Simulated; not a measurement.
Theory: DFT PBE, scalar-relativistic, plane waves, PAW. Settings: cutoff 420 eV, Γ-centred meshes spaced at most about 0.3 Å⁻¹, and about 0.25 Å⁻¹ or finer for metals (2π included), Gaussian smearing. No spin polarisation.

These are static total energies at zero pressure.

Compare these two cells of PdPt2Se3, each relaxed at this level.

A.

```
CELL_PARAMETERS angstrom
6.49742 0.00000 0.00000
-3.24871 5.62693 0.00000
0.00000 0.00000 3.58247
ATOMIC_POSITIONS crystal
Pd 0.00000 0.00000 0.00000
Pt 0.66667 0.33333 0.00000
Pt 0.33333 0.66667 0.00000
Se 0.50000 0.50000 0.50000
Se 0.50000 0.00000 0.50000
Se 0.00000 0.50000 0.50000
```

B.

```
CELL_PARAMETERS angstrom
3.74294 0.00000 0.00000
-1.87147 3.24148 0.00000
0.00000 0.00000 9.19053
ATOMIC_POSITIONS crystal
Pd 0.00000 0.00000 0.00000
Pt 0.33333 0.66667 0.67027
Pt 0.66667 0.33333 0.32973
Se 0.33333 0.66667 0.17392
Se 0.66667 0.33333 0.82608
Se 0.00000 0.00000 0.50000
```

Problem. Which would you expect to be lower, and how large is the difference?

Solution. B is lower, by 0.57 eV/atom. A has space group P6/mmm (No. 191), 21.8 Å³/atom and no gap on its mesh; B has Pd and Pt ordered on rock salt sites, space group P-3m1 (No. 164), 18.6 Å³/atom and no gap. Counting Se atoms around Pd and Pt (those within 1.25 times the shortest such distance or 1.15 times the sum of covalent radii; the shortest distance is added where it is long for a bond), A has Pd 12 from 3.7 Å, Pt 6 and B has Pd 6, Pt 6. The denser one is the lower, and pressure would at first widen the difference. Both come from invented guesses.

Spin–orbit coupling, which can matter for Pt, is left out. Cells relaxed within their symmetry can be saddle points.
